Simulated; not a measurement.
Ag, A15: geometry optimisation

Computed with an electronic-structure code, DFT, revPBE, plane waves (420 eV) with PAW, scalar-relativistic. (PAW data from PBE, frozen cores regenerated.)

k-point mesh 5×5×5, Fermi-Dirac smearing 0.1 eV, no spin polarisation. Cell and atoms relax.

Starting structure:

```yaml
crystal:
  lattice:
    - [5.1482893941, 0.0, 0.0]
    - [0.0, 5.1482893941, 0.0]
    - [0.0, 0.0, 5.1482893941]
  atoms:
    - { symbol: Ag, position: [0.0, 0.0, 0.0] }
    - { symbol: Ag, position: [0.5, 0.5, 0.5] }
    - { symbol: Ag, position: [0.25, 0.0, 0.5] }
    - { symbol: Ag, position: [0.75, 0.0, 0.5] }
    - { symbol: Ag, position: [0.5, 0.25, 0.0] }
    - { symbol: Ag, position: [0.5, 0.75, 0.0] }
    - { symbol: Ag, position: [0.0, 0.5, 0.25] }
    - { symbol: Ag, position: [0.0, 0.5, 0.75] }
hamiltonian:
  xc: revpbe
  pseudopotentials:
    kind: paw
    paw:
      Ag: "pseudopotentials/Ag.paw"
basis:
  ecutwfc: 420
  fft_grid_basis: typed
kpoints:
  mp_grid: { grid: [5, 5, 5], shift: [0, 0, 0] }
magnetization:
  spin_polarized: false
scf:
  occupations: { method: fermi_dirac, width: 0.1 }
relax:
  max_steps: 60
  f_tol: 0.01
  cell: {}
```

Task: The pressure at the start is 11.1 GPa. By how much does the volume change?

Result: From 17.06 to 19.04 Å³ per atom, 11.7 %. The final cell has a = 5.341 Å.

Task: How much energy does the relaxation gain?

Result: 60.6 meV per atom.

Run time: the revPBE relaxation behind this (8 atoms in its input) took 11 s (wall time) on 4 threads of Intel Xeon 6975P-C (Granite Rapids), with a peak memory of 0.65 GiB. The command was `dft run input.yaml --threads 4 --pin off --max-ram 8192MiB --backend cpu --events-out ev --progress --plain --runs-dir out`. The host was shared, so the time is rough. The program was a development build.
